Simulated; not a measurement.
Method: DFT PBE, scalar-relativistic, plane waves, PAW. All cells share a 420 eV cutoff and Γ-centred k meshes spaced at most about 0.3 Å⁻¹ (about 0.25 or finer for metals, 2π included). Collinear spin in cells that started with moments and kept them past the coarse steps, no spin elsewhere.

These are static total energies at zero pressure.

Compare these two cells of MoF4, each relaxed at this level.

1. (site moments Mo 1.2 μB)

Space group P6/mmm (No. 191). a = 4.346 Å, b = 4.346 Å, c = 4.043 Å, α = 90.00°, β = 90.00°, γ = 120.00°
| atom | site | symmetry | x | y | z |
| --- | --- | --- | --- | --- | --- |
| Mo | 1a | 6/mmm | 0.0000 | 0.0000 | 0.0000 |
| F | 3f | mmm | 0.5000 | 0.0000 | 0.0000 |
| F | 1b | 6/mmm | 0.0000 | 0.0000 | 0.5000 |

2. (site moments Mo 1.2 μB)

Space group Im-3m (No. 229). a = 4.818 Å, b = 4.818 Å, c = 4.818 Å, α = 90.00°, β = 90.00°, γ = 90.00°
| atom | site | symmetry | x | y | z |
| --- | --- | --- | --- | --- | --- |
| Mo | 2a | m-3m | 0.0000 | 0.0000 | 0.0000 |
| F | 8c | .-3m | 0.2500 | 0.2500 | 0.2500 |

**Question.** Which is lower in energy, and by how much?

**Answer.** Cell 2 is lower, by 0.36 eV/atom. Cell 1 has space group P6/mmm (No. 191), 13.2 Å³/atom and no gap on its mesh; cell 2 has space group Im-3m (No. 229), 11.2 Å³/atom and no gap. The denser one is the lower, and pressure would at first widen the difference. In cell 1, around Mo lie 2 F at 2.02 Å and 6 F at 2.17 Å; around F on a site of symmetry mmm lie 2 Mo at 2.17 Å and 4 F at 2.17 Å; F on a site of symmetry 6/mmm has 2 Mo at 2.02 Å. In cell 2, around Mo lie 8 F at 2.09 Å; around F lie 2 Mo at 2.09 Å and 6 F at 2.41 Å. Both come from invented guesses.

Another magnetic order may lie lower. Cells relaxed within their symmetry can be saddle points.

Run times: of two of the runs behind this (PBE cell relaxation; inputs of 5 atoms), the shorter took 42 s of wall time and the longer 2.1 min, on one thread of Intel Xeon at 2.7 GHz. Launch command: `dft run input.yaml --threads 1 --pin off --max-ram 2560MiB --backend cpu --events-out ev --progress --plain --runs-dir out`. The hosts were shared with other jobs. The program was a development build.
